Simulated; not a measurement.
## Structure optimisation: iron, diamond

Computed with an electronic-structure code, DFT, LDA (PW92), plane waves (420 eV) with PAW, scalar-relativistic. (PAW data from PBE, frozen cores regenerated.)

k-point mesh 11×11×11, Fermi-Dirac smearing 0.1 eV, no spin polarisation. Cell and atoms relax.

Starting structure:

```yaml
crystal:
  lattice:
    - [0.0, 2.514509054, 2.514509054]
    - [2.514509054, 0.0, 2.514509054]
    - [2.514509054, 2.514509054, 0.0]
  atoms:
    - { symbol: Fe, position: [0.125, 0.125, 0.125] }
    - { symbol: Fe, position: [0.875, 0.875, 0.875] }
hamiltonian:
  xc: lda
  pseudopotentials:
    kind: paw
    paw:
      Fe: "pseudopotentials/Fe.paw"
basis:
  ecutwfc: 420
  fft_grid_basis: typed
kpoints:
  mp_grid: { grid: [11, 11, 11], shift: [0, 0, 0] }
magnetization:
  spin_polarized: false
scf:
  occupations: { method: fermi_dirac, width: 0.1 }
relax:
  max_steps: 60
  f_tol: 0.01
  cell: {}
```

Task: The pressure at the start is -21.8 GPa. By how much does the volume change?

Result: From 15.90 to 13.45 Å³ per atom, -15.4 %. The final cell has a = 4.756 Å.

Task: How much energy does the relaxation gain?

Result: 194.3 meV per atom.

Spin polarisation is off here; a magnetic state may lie lower.

Timing: the run behind this (2 atoms in its input) took 5 s (wall time) on 2 threads of Arm Neoverse V1. The host was shared, and the program was a development build.
